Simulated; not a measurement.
System: EuCl2, 6 atoms in the cell.

All numbers below come from PBE, all-electron LAPW, point nucleus.

k-mesh 4×4×3 Γ-centred; Fermi–Dirac smearing of 0.05 eV; starting moments Eu1 7, Eu2 -7 μB; no spin–orbit coupling.

```
Eu Cl
1.0
     4.92146    0.00000    0.00000
     0.00000    4.92146    0.00000
     0.00000    0.00000    6.96000
Eu Cl
2 4
Direct
  0.00000 0.00000 0.00000
  0.50000 0.50000 0.50000
  0.00000 0.50000 0.25000
  0.50000 0.00000 0.25000
  0.00000 0.50000 0.75000
  0.50000 0.00000 0.75000
```

Is the cell under compression or tension, and by how much?

The pressure is 0.53 GPa, so at these settings the cell is compressed and would expand.

The cell is a model and need not be the structure known for this compound. The k-mesh is modest, so these values aren't fully converged in k. With an open f shell the self-consistent state may not be the lowest one.
